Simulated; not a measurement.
**Structure search for Ca2AlO2**

Level of theory: DFT PBE, scalar-relativistic, plane waves, PAW. All cells share a 420 eV cutoff and Γ-centred k meshes spaced at most about 0.3 Å⁻¹ (about 0.25 or finer for metals, 2π included). No spin polarisation.

The zero of energy is the elements' standard structures at the same level (O₂ as a molecule); no fitted shifts are applied.

These are static total energies at zero pressure. Larger cells and other orderings weren't all tried, so the list isn't exhaustive. In P-3m1, P4/mmm at 18.0 Å³/atom, P4/mmm at 18.4 Å³/atom, P6/mmm, P-6m2 an odd number of electrons in the primitive cell allows no gap without spin; a larger cell or a magnetic state could open one. A magnetic state wasn't ruled out in cells without spin, among them P-3m1, P4/mmm at 18.0 Å³/atom, P4/mmm at 18.4 Å³/atom, P6/mmm, P-6m2.

Invented guesses were relaxed alike, and ends that match in structure were merged. ΔE counts from the first row. Coordination counts O atoms around Al and Ca (those within 1.25 times the shortest such distance or 1.15 times the sum of covalent radii; a plus sign parts nearer from farther groups; the shortest distance is added where it is long for a bond; a slash parts the counts of unlike sites). The ends were matched against large subsets of the Crystallography Open Database and the Materials Project, so a missing match doesn't prove that a structure is unreported.

```
#            reached from  type and space group  atoms  Å³/atom                            coordination  ΔE (meV/atom)  gap on mesh (eV)  in databases
1    Dy2SeO2 type (P-3m1)       P-3m1 (No. 164)      5     21.4                   Ca 4, Al 6 from 3.8 Å              0              0.00      no match
2             random cell      P4/mmm (No. 123)      5     18.0                   Ca 2, Al 4 from 2.3 Å            511              0.00      no match
3  CeMg2Si2 type (P4/mmm)      P4/mmm (No. 123)      5     18.4                   Ca 4, Al 8 from 3.3 Å            834              0.00      no match
4             random cell      P6/mmm (No. 191)      5     19.2                              Ca 6, Al 2           1107              0.00      no match
5             random cell      P4/mmm (No. 123)      5     18.0                   Ca 8 from 3.4 Å, Al 4           1393              0.00      no match
6             random cell       P-6m2 (No. 187)      5     32.3  Ca 2/6+6 from 3.9 Å, Al 6+6 from 3.9 Å           1598              0.00      no match
```

The lowest: Space group P-3m1 (No. 164), trigonal, a = 3.828 Å, c = 8.423 Å. Around Ca lie 3 O at 2.21 Å, 1 O at 2.39 Å, 3 Ca at 3.32 Å and 3 Al at 3.70 Å; around Al lie 6 Ca at 3.70 Å, 6 O at 3.78 Å and 6 Al at 3.83 Å; O is surrounded by 3 Ca at 2.21 Å, 1 Ca at 2.39 Å, 3 O at 3.18 Å and 3 Al at 3.78 Å. Its energy over the elements is −1.78 eV/atom. Whether it is stable depends on the other phases of the system, which aren't compared here. An observed structure of this formula, if there is one, may be missing.

```cif
data_structure
_symmetry_space_group_name_H-M 'P-3m1'
_symmetry_Int_Tables_number 164
_cell_length_a 3.8283
_cell_length_b 3.8283
_cell_length_c 8.4229
_cell_angle_alpha 90.000
_cell_angle_beta 90.000
_cell_angle_gamma 120.000
_cell_volume 106.90
loop_
_atom_site_label
_atom_site_type_symbol
_atom_site_symmetry_multiplicity
_atom_site_Wyckoff_symbol
_atom_site_fract_x
_atom_site_fract_y
_atom_site_fract_z
_atom_site_occupancy
Ca1 Ca 2 d 0.33333 0.66667 0.85279 1
Al1 Al 1 b 0.00000 0.00000 0.50000 1
O1 O 2 d 0.33333 0.66667 0.13598 1
```

The second: Space group P4/mmm (No. 123), tetragonal, a = 4.504 Å, c = 4.431 Å. Ca is surrounded by 2 O at 2.22 Å and 4 Al at 3.16 Å; around Al lie 4 O at 2.25 Å and 8 Ca at 3.16 Å; around O lie 2 Ca at 2.22 Å and 2 Al at 2.25 Å. Counting O atoms around Al and Ca, the first has Ca 4, Al 6 from 3.8 Å and the second has Ca 2, Al 4 from 2.3 Å. Cells relaxed within their symmetry can be saddle points. Some types were kept out of the candidates beforehand, so the set may lack a known form.
